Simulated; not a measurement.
The calculation used DFT PBE, scalar-relativistic, plane waves, PAW. All cells share a 420 eV cutoff and Γ-centred k meshes spaced at most about 0.3 Å⁻¹ (about 0.25 or finer for metals, 2π included). No spin polarisation.

All energies are static (0 K, no zero-point motion).

Task: Order these relaxed structures of Be2ZnSe3 by energy, lowest first, with the energy over the lowest of them.
A.

```xyz
12
Lattice="3.5534 0.0000 0.0000 -1.7767 3.0773 0.0000 0.0000 0.0000 18.1332" Properties=species:S:1:pos:R:3 pbc="T T T"
Be    0.0000    2.0516   16.6893
Be    1.7767    1.0258    1.4439
Be    1.7767    1.0258    7.6227
Be    0.0000    2.0516   10.5105
Zn    0.0000    0.0000    4.5333
Zn    0.0000    0.0000   13.5999
Se    0.0000    0.0000    0.0000
Se    0.0000    2.0516    2.7592
Se    0.0000    2.0516    6.3074
Se    0.0000    0.0000    9.0666
Se    1.7767    1.0258   11.8258
Se    1.7767    1.0258   15.3740
```

B.

```xyz
6
Lattice="6.9535 0.0000 0.0000 -3.4767 6.0219 0.0000 0.0000 0.0000 2.8264" Properties=species:S:1:pos:R:3 pbc="T T T"
Be    0.0000    4.0146    0.0000
Be    3.4767    2.0073    0.0000
Zn    0.0000    0.0000    0.0000
Se    3.4767    0.0000    1.4132
Se    1.7384    3.0109    1.4132
Se   -1.7384    3.0109    1.4132
```

C.

```xyz
6
Lattice="3.4698 0.0000 0.0000 0.0000 3.4698 0.0000 0.0000 0.0000 11.9541" Properties=species:S:1:pos:R:3 pbc="T T T"
Be    0.0000    1.7349    6.7800
Be    1.7349    0.0000    5.1741
Zn    0.0000    0.0000    0.0000
Se    0.0000    1.7349    4.5786
Se    1.7349    0.0000    7.3755
Se    1.7349    1.7349    0.0000
```

D.

```xyz
12
Lattice="3.6787 0.0000 0.0000 0.8548 6.3821 0.0000 0.5299 0.7980 10.2560" Properties=species:S:1:pos:R:3 pbc="T T T"
Be    1.8380    2.8888    9.6351
Be    1.3317    0.8675    5.9831
Be    2.7415    1.2892    2.8631
Be    3.6397    6.0205    8.1458
Zn    0.9795    4.4173    4.0690
Zn    1.0280    5.6959    0.7898
Se    3.1524    1.6983    0.6581
Se    4.0761    5.8702    5.9284
Se    0.9680    2.0047    3.9878
Se    1.8045    5.1071    9.1145
Se    2.8680    5.4536    2.5711
Se    2.2743    1.7677    7.7900
```

Result: D (0 meV/atom), C (315 meV/atom), A (335 meV/atom), B (775 meV/atom). Forms: D P1; C P-4m2; A P6_3/mmc; B P6/mmm. Counting Se atoms around Be and Zn (those within 1.25 times the shortest such distance or 1.15 times the sum of covalent radii; a plus sign parts nearer from farther groups; the shortest distance is added where it is long for a bond): D has Be 4, Zn 4; C has Be 1+4, Zn 4; A has Be 6, Zn 6; B has Be 6, Zn 12 from 3.8 Å. Origin: A, B and C, invented; D, invented, then shaken at random and relaxed again.

The k mesh leaves some 4 meV/atom of noise in the energy of each metallic cell. Weakly bound directions are ill-defined at this level, which has no dispersion term (P-4m2), and this can change margins and order among such cells. Cells relaxed within their symmetry can be saddle points. Some structure types and database cells were kept out of the candidates from the start, so a known form may be missing.
